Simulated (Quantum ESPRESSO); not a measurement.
# Ge4I (C2/m) in Quantum ESPRESSO: reference runs

How does Ge4I come out in PBE? The cell is run as given.

Program: Quantum ESPRESSO 7.5. These are calculated values, not measurements. Logs are shortened: lines on timing, memory, paths and dates and some standing lists are left out, and cuts for length are marked.

## 1. The crystal as given

The structure is monoclinic, space group C2/m (No. 12). The conventional cell has a = 5.583 Å, b = 3.409 Å, c = 13.311 Å, α = 90.00°, β = 91.89°, γ = 90.00°. Around Ge (site symmetry m) lie 9 Ge at 3.20 to 3.41 Å and 3 I at 3.30 to 3.63 Å. Around Ge (site symmetry m) lie 12 Ge at 3.13 to 3.43 Å. I (site symmetry 2/m) has 6 I at 3.27 to 3.41 Å and 6 Ge at 3.30 to 3.63 Å as nearest neighbours.

The cell was built by a generator and needn't be a form met in nature.

## 2. Single point, PBE

pw.in

```
&CONTROL
  calculation = 'scf'
  prefix = 'pwscf'
  outdir = './tmp'
  pseudo_dir = './pseudo'
  tprnfor = .true.
  tstress = .true.
  disk_io = 'nowf'
/
&SYSTEM
  ibrav = 0
  nat = 5
  ntyp = 2
  ecutwfc = 55
  ecutrho = 440
  nbnd = 42
  occupations = 'smearing'
  smearing = 'fd'
  degauss = 0.00367493
/
&ELECTRONS
  conv_thr = 1d-09
  electron_maxstep = 120
  mixing_beta = 0.5
/
ATOMIC_SPECIES
Ge    72.6300 ge_pbe_v1.4.uspp.F.UPF
I    126.9045 I.pbe-n-kjpaw_psl.0.2.UPF
CELL_PARAMETERS angstrom
   2.7916241300   -1.7044635600    0.0000000000
   2.7916241300    1.7044635600    0.0000000000
  -0.4399820000    0.0000000000   13.3041643900
ATOMIC_POSITIONS crystal
Ge     0.5664407000    0.5664407000    0.7907624200
Ge     0.2110909700    0.2110909700    0.5967549100
Ge     0.7889090300    0.7889090300    0.4032450900
Ge     0.4335593000    0.4335593000    0.2092375800
I      0.0000000000    0.0000000000    0.0000000000
K_POINTS automatic
9 9 2 0 0 0
```

Potentials or basis: SSSP 1.3 efficiency PBE.

The run is started by

```sh
OMP_NUM_THREADS=1 pw.x -in pw.in > pw.out
```

pw.out:

```text
This program is part of the open-source Quantum ESPRESSO suite
     for quantum simulation of materials; please cite
[... 9 lines left out ...]
     --------------------
     sticks:   dense  smooth     PW     G-vecs:    dense   smooth      PW
     Sum        1191     595    189               133321    47083    8235

     Using Slab Decomposition

     bravais-lattice index     =            0
     lattice parameter (alat)  =       6.1810  a.u.
     unit-cell volume          =     854.3953 (a.u.)^3
     number of atoms/cell      =            5
     number of atomic types    =            2
     number of electrons       =        63.00
     number of Kohn-Sham states=           42
     kinetic-energy cutoff     =      55.0000  Ry
     charge density cutoff     =     440.0000  Ry
     scf convergence threshold =      1.0E-09
     mixing beta               =       0.5000
     number of iterations used =            8  plain     mixing
     Exchange-correlation= SLA  PW   PBX  PBC
                           (   1   4   3   4   0   0   0)

     celldm(1)=   6.180982  celldm(2)=   0.000000  celldm(3)=   0.000000
     celldm(4)=   0.000000  celldm(5)=   0.000000  celldm(6)=   0.000000

     crystal axes: (cart. coord. in units of alat)
               a(1) = (   0.853490  -0.521110   0.000000 )
               a(2) = (   0.853490   0.521110   0.000000 )
               a(3) = (  -0.134517   0.000000   4.067513 )

     reciprocal axes: (cart. coord. in units 2 pi/alat)
               b(1) = (  0.585830 -0.959491  0.019374 )
               b(2) = (  0.585830  0.959491  0.019374 )
               b(3) = ( -0.000000  0.000000  0.245850 )

     PseudoPot. # 1 for Ge read from file:
     ge_pbe_v1.4.uspp.F.UPF
     Pseudo is Ultrasoft + core correction, Zval = 14.0
     Generated by new atomic code, or converted to UPF format
     Using radial grid of  873 points,  6 beta functions with:
                l(1) =   0
                l(2) =   0
                l(3) =   1
                l(4) =   1
                l(5) =   2
                l(6) =   2
     Q(r) pseudized with  8 coefficients,  rinner =    1.400   1.400   1.400
                                                       1.400   1.400

     PseudoPot. # 2 for I  read from file:
     I.pbe-n-kjpaw_psl.0.2.UPF
     Pseudo is Projector augmented-wave + core cor, Zval =  7.0
     Generated using "atomic" code by A. Dal Corso  v.5.0.99 svn rev. 10869
     Shape of augmentation charge: PSQ
     Using radial grid of 1247 points,  4 beta functions with:
                l(1) =   0
                l(2) =   0
                l(3) =   1
                l(4) =   1
     Q(r) pseudized with 0 coefficients

     atomic species   valence    mass     pseudopotential
     Ge               14.00    72.63000     Ge( 1.00)
     I                 7.00   126.90450     I ( 1.00)

      4 Sym. Ops., with inversion, found

   Cartesian axes

     site n.     atom                  positions (alat units)
         1        Ge     tau(   1) = (   0.8605319  -0.0000000   3.2164366  )
         2        Ge     tau(   2) = (   0.2800544  -0.0000000   2.4273085  )
         3        Ge     tau(   3) = (   1.2924083  -0.0000000   1.6402047  )
         4        Ge     tau(   4) = (   0.7119309   0.0000000   0.8510766  )
         5        I      tau(   5) = (   0.0000000   0.0000000   0.0000000  )

     number of k points=    50  Fermi-Dirac smearing, width (Ry)=  0.0037
                       cart. coord. in units 2pi/alat
        k(    1) = (   0.0000000   0.0000000   0.0000000), wk =   0.0123457
        k(    2) = (   0.0000000   0.0000000  -0.1229252), wk =   0.0123457
        k(    3) = (   0.0650922   0.1066101   0.0021527), wk =   0.0493827
        k(    4) = (   0.0650922   0.1066101  -0.1207726), wk =   0.0493827
        k(    5) = (   0.1301845   0.2132202   0.0043053), wk =   0.0493827
        k(    6) = (   0.1301845   0.2132202  -0.1186199), wk =   0.0493827
[... 42 lines left out ...]
        k(   49) = (  -0.0000000  -0.8528809  -0.0000000), wk =   0.0246914
        k(   50) = (  -0.0000000  -0.8528809  -0.1229252), wk =   0.0246914

     Dense  grid:   133321 G-vectors     FFT dimensions: (  45,  45, 180)

     Smooth grid:    47083 G-vectors     FFT dimensions: (  30,  30, 120)

     Check: negative core charge=   -0.000001

     Initial potential from superposition of free atoms

     starting charge      62.9964, renormalised to      63.0000
     Starting wfcs are   40 randomized atomic wfcs +    2 random wfcs

     Self-consistent Calculation

     iteration #  1     ecut=    55.00 Ry     beta= 0.50
     Davidson diagonalization with overlap
     ethr =  1.00E-02,  avg # of iterations =  4.4

     Threshold (ethr) on eigenvalues was too large:
     Diagonalizing with lowered threshold

     Davidson diagonalization with overlap
     ethr =  1.79E-04,  avg # of iterations =  4.2

     total energy              =   -1233.24897256 Ry
     estimated scf accuracy    <       0.11422879 Ry

     iteration #  2     ecut=    55.00 Ry     beta= 0.50
     Davidson diagonalization with overlap
     ethr =  1.81E-04,  avg # of iterations =  5.3

     total energy              =   -1233.05321604 Ry
     estimated scf accuracy    <       5.51862616 Ry

     iteration #  3     ecut=    55.00 Ry     beta= 0.50
     Davidson diagonalization with overlap
     ethr =  1.81E-04,  avg # of iterations =  3.7

     total energy              =   -1233.31730684 Ry
     estimated scf accuracy    <       0.04083311 Ry
[... 40 lines left out ...]
     total energy              =   -1233.32089123 Ry
     estimated scf accuracy    <          6.1E-09 Ry

     iteration # 10     ecut=    55.00 Ry     beta= 0.50
     Davidson diagonalization with overlap
     ethr =  9.65E-12,  avg # of iterations =  4.2

     total energy              =   -1233.32089123 Ry
     estimated scf accuracy    <          6.0E-09 Ry

     iteration # 11     ecut=    55.00 Ry     beta= 0.50
     Davidson diagonalization with overlap
     ethr =  9.59E-12,  avg # of iterations =  1.0

     End of self-consistent calculation

          k = 0.0000 0.0000 0.0000 (  5907 PWs)   bands (ev):

   -17.1537 -17.1535 -17.1336 -17.1335 -17.1321 -17.1321 -17.1230 -17.1230
   -17.1217 -17.1217 -16.9738 -16.9696 -16.9684 -16.9666 -16.9612 -16.9588
   -16.9574 -16.9389 -16.9381 -16.9303  -7.0973  -3.2453  -2.7542  -1.2966
    -0.4142   3.3742   4.6585   8.5352   8.7425   9.1400   9.8061  12.0575
    12.7267  12.9332  13.0250  13.0952  13.7445  13.8369  13.9286  13.9765
    15.1813  16.7578

          k = 0.0000 0.0000-0.1229 (  5876 PWs)   bands (ev):

   -17.1537 -17.1535 -17.1336 -17.1335 -17.1321 -17.1321 -17.1230 -17.1230
   -17.1217 -17.1217 -16.9738 -16.9696 -16.9684 -16.9666 -16.9612 -16.9588
   -16.9574 -16.9389 -16.9381 -16.9303  -7.0973  -3.3259  -2.4819  -1.7652
     0.0458   2.6612   6.0821   6.9129   8.5352   9.1396  11.4728  12.0947
    12.5359  12.9240  13.0347  13.0924  13.1618  13.7591  13.8436  13.9498
    15.1804  16.7496
[... 309 lines left out ...]
   -17.1424 -17.1423 -17.1389 -17.1388 -17.1286 -17.1285 -17.1247 -17.1247
   -17.1074 -17.1074 -16.9702 -16.9685 -16.9644 -16.9621 -16.9527 -16.9438
   -16.9428 -16.9425 -16.9345 -16.9328  -5.4087  -0.9904  -0.5399   0.4802
     1.3257   3.2979   4.2989   5.0594   5.9394   5.9699   6.9633   7.3394
     7.5626   8.4243   8.5760   8.7164   9.4265  10.7544  11.5318  12.0611
    15.2975  15.3113

          k =-0.0000-0.4264-0.1229 (  5884 PWs)   bands (ev):

   -17.1424 -17.1423 -17.1389 -17.1388 -17.1286 -17.1285 -17.1247 -17.1247
   -17.1074 -17.1074 -16.9702 -16.9685 -16.9644 -16.9621 -16.9527 -16.9438
   -16.9428 -16.9425 -16.9345 -16.9328  -5.4087  -1.0323  -0.4269   0.3515
     1.3701   3.3703   4.2913   5.0069   5.9960   6.0406   6.7143   7.0695
     7.5962   8.1526   9.0710   9.4501   9.8131  10.2094  10.7936  11.8409
    16.0914  16.1003

          k = 0.3906-0.0000 0.0129 (  5899 PWs)   bands (ev):

   -17.1476 -17.1475 -17.1361 -17.1360 -17.1349 -17.1349 -17.1193 -17.1193
   -17.1035 -17.1035 -16.9776 -16.9675 -16.9661 -16.9592 -16.9521 -16.9452
   -16.9418 -16.9394 -16.9345 -16.9300  -5.5691  -1.3338  -0.8576   0.4015
     1.2493   3.2752   4.6764   5.9069   6.2311   6.4734   6.6905   7.9513
     8.3469   9.6606   9.7380  10.1759  10.5078  11.3831  12.2434  12.6730
    13.0000  13.9620

          k = 0.3906-0.0000-0.1100 (  5883 PWs)   bands (ev):

   -17.1476 -17.1476 -17.1361 -17.1360 -17.1350 -17.1349 -17.1194 -17.1193
   -17.1035 -17.1035 -16.9776 -16.9675 -16.9661 -16.9592 -16.9521 -16.9452
   -16.9418 -16.9394 -16.9345 -16.9300  -5.5691  -1.4030  -0.6133   0.0075
     1.5852   3.2773   4.2606   5.8305   6.6740   6.6907   6.9656   7.6525
     8.0155   9.3916   9.5911  10.3949  11.0831  11.1298  12.4275  12.5799
    13.0609  13.5742

          k = 0.4556 0.1066 0.0151 (  5896 PWs)   bands (ev):

   -17.1456 -17.1455 -17.1386 -17.1385 -17.1358 -17.1357 -17.1184 -17.1183
   -17.0988 -17.0988 -16.9768 -16.9681 -16.9663 -16.9607 -16.9522 -16.9443
   -16.9416 -16.9349 -16.9319 -16.9269  -5.0986  -0.5833  -0.1323   0.9046
     1.7044   2.5351   4.7453   5.0889   5.4763   5.7094   6.4821   7.0044
     7.7240   8.8224   8.9205   9.5854   9.9960  10.3803  11.5575  12.7278
    13.4721  13.9963

          k = 0.4556 0.1066-0.1079 (  5900 PWs)   bands (ev):
[... 64 lines left out ...]
   -17.1460 -17.1460 -17.1386 -17.1385 -17.1381 -17.1380 -17.1154 -17.1154
   -17.0956 -17.0956 -16.9784 -16.9690 -16.9664 -16.9631 -16.9521 -16.9409
   -16.9393 -16.9325 -16.9275 -16.9272  -4.6980   0.2885   0.8682   0.8791
     1.8548   2.0001   4.0937   4.5128   5.3073   5.3411   5.7137   6.4293
     7.8643   8.5765   8.9840   9.3826   9.7004  10.0156  11.8474  11.8896
    12.9133  13.6164

          k =-0.0000-0.8529-0.1229 (  5904 PWs)   bands (ev):

   -17.1460 -17.1460 -17.1386 -17.1385 -17.1381 -17.1381 -17.1155 -17.1154
   -17.0956 -17.0956 -16.9784 -16.9690 -16.9664 -16.9631 -16.9521 -16.9409
   -16.9393 -16.9325 -16.9275 -16.9272  -4.6980   0.3400   0.5840   1.2311
     1.7737   1.9201   4.2052   4.7528   4.8236   5.2412   6.0175   6.4981
     8.1243   8.2503   8.7779   8.8317  10.3057  10.6229  11.1434  12.1581
    13.0475  13.8503

     the Fermi energy is     7.7191 ev

!    total energy              =   -1233.32089123 Ry
     estimated scf accuracy    <          3.4E-11 Ry
     smearing contrib. (-TS)   =      -0.00232696 Ry
     internal energy E=F+TS    =   -1233.31856428 Ry

     The total energy is F=E-TS. E is the sum of the following terms:
     one-electron contribution =    -605.74820776 Ry
     hartree contribution      =     357.58306922 Ry
     xc contribution           =    -274.32851405 Ry
     ewald contribution        =    -390.29846035 Ry
     one-center paw contrib.   =    -320.52645134 Ry

     convergence has been achieved in  11 iterations

     Forces acting on atoms (cartesian axes, Ry/au):

     atom    1 type  1   force =    -0.00154953   -0.00000000   -0.02554971
     atom    2 type  1   force =    -0.00134247   -0.00000000    0.00709129
     atom    3 type  1   force =     0.00134247    0.00000000   -0.00709129
     atom    4 type  1   force =     0.00154953    0.00000000    0.02554971
     atom    5 type  2   force =    -0.00000000   -0.00000000   -0.00000000

     Total force =     0.037611     Total SCF correction =     0.000007

     Computing stress (Cartesian axis) and pressure

          total   stress  (Ry/bohr**3)                   (kbar)     P=      -38.84
  -0.00017079   0.00000000   0.00000855          -25.12        0.00        1.26
   0.00000000  -0.00027208   0.00000000            0.00      -40.02        0.00
   0.00000855   0.00000000  -0.00034919            1.26        0.00      -51.37

=------------------------------------------------------------------------------=
   JOB DONE.
=------------------------------------------------------------------------------=
```

It took 2.2 min on 1 thread of Intel Xeon 6975P-C (Granite Rapids), shared host; peak memory 0.7 GiB.

Results:

| Quantity | Value |
| --- | --- |
| Free energy | -16780.1856 eV |
| Pressure | -3.9 GPa |
| Largest force | 0.658 eV/Å |
| Band gap on the k mesh | none (metal or under the smearing width) |

Forces on the atoms (eV/Å):
```
Ge  -0.040  0.000 -0.657
Ge  -0.035  0.000  0.182
Ge   0.035  0.000 -0.182
Ge   0.040  0.000  0.657
I    0.000  0.000  0.000
```

Stress tensor (GPa, compression positive):
```
-2.51  0.00  0.13
 0.00 -4.00  0.00
 0.13  0.00 -5.14
```

Levels at points of the mesh, in eV from the Fermi level:
```
            k point  band 30  band 31  band 32  band 33  band 34  band 35
 (0.00, 0.00, 0.00)     1.42     2.09     4.34     5.01     5.21     5.31
(0.00, 0.00, -0.50)     1.42     3.75     4.38     4.82     5.20     5.32
```

Caveat: an odd number of electrons without spin polarisation forces a metal; a magnetic or distorted state may lie lower. Spin-orbit coupling is left out, which matters for the levels of I.
